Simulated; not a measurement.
Level of theory: DFT PBE, scalar-relativistic, plane waves, PAW. All cells share a 420 eV cutoff and Γ-centred k meshes spaced at most about 0.3 Å⁻¹ (2π included). No spin polarisation.

Each guess is relaxed in cell and atoms at zero pressure, on a coarse mesh first where it starts far from rest and then on a converged one. The steps can't lower the symmetry of the start, but it can rise. Energies are static (0 K, no zero-point motion).

Two unrelaxed guesses for Al₂BAs₃:

Guess 1.

```cif
data_structure
_symmetry_space_group_name_H-M 'P3m1'
_symmetry_Int_Tables_number 156
_cell_length_a 3.7354
_cell_length_b 3.7354
_cell_length_c 9.1499
_cell_angle_alpha 90.000
_cell_angle_beta 90.000
_cell_angle_gamma 120.000
_cell_volume 110.57
loop_
_atom_site_label
_atom_site_type_symbol
_atom_site_symmetry_multiplicity
_atom_site_Wyckoff_symbol
_atom_site_fract_x
_atom_site_fract_y
_atom_site_fract_z
_atom_site_occupancy
Al1 Al 1 b 0.33333 0.66667 0.00000 1
Al2 Al 1 c 0.66667 0.33333 0.33333 1
B1 B 1 a 0.00000 0.00000 0.66667 1
As1 As 1 b 0.33333 0.66667 0.75000 1
As2 As 1 a 0.00000 0.00000 0.41667 1
As3 As 1 c 0.66667 0.33333 0.08333 1
```

Guess 2.

```cif
data_structure
_symmetry_space_group_name_H-M 'I-4m2'
_symmetry_Int_Tables_number 119
_cell_length_a 3.7354
_cell_length_b 3.7354
_cell_length_c 15.8481
_cell_angle_alpha 90.000
_cell_angle_beta 90.000
_cell_angle_gamma 90.000
_cell_volume 221.14
loop_
_atom_site_label
_atom_site_type_symbol
_atom_site_symmetry_multiplicity
_atom_site_Wyckoff_symbol
_atom_site_fract_x
_atom_site_fract_y
_atom_site_fract_z
_atom_site_occupancy
Al1 Al 4 e 0.50000 0.50000 0.16667 1
B1 B 2 a 0.00000 0.00000 0.00000 1
As1 As 4 f 0.00000 0.50000 0.08333 1
As2 As 2 d 0.50000 0.00000 0.25000 1
```

Problem. Which guess leads to the lower structure, and by how much?

Solution. Guess 2 ends lower, by 18 meV/atom. Guess 1: P3m1 at 18.4 Å³/atom → P3m1 at 20.3 Å³/atom; Guess 2: I-4m2 at 18.4 Å³/atom → I-4m2 at 20.1 Å³/atom. Counting As atoms around Al and B (those within 1.25 times the shortest such distance or 1.15 times the sum of covalent radii; a plus sign parts nearer from farther groups), the end of guess 1 has Al 4, B 1+3 and the end of guess 2 has Al 4, B 4. End of guess 1. Conventional cell: a = 3.839 Å, c = 9.563 Å. Al on its first site is surrounded by 4 As at 2.41–2.49 Å; B is surrounded by 1 As at 2.08 Å and 3 As at 2.31 Å; around As on its first site lie 3 B at 2.31 Å and 1 Al at 2.49 Å; 3 more sites not described. End of guess 2. Conventional cell: a = 3.799 Å, c = 16.744 Å. Al has 4 As at 2.43–2.44 Å; B is surrounded by 4 As at 2.22 Å; As on a site of symmetry 2mm has 2 B at 2.22 Å and 2 Al at 2.44 Å; 1 more site not described.

Shaken at random and relaxed again, the end of guess 1 came back. Shaken at random and relaxed again, the end of guess 2 came back.
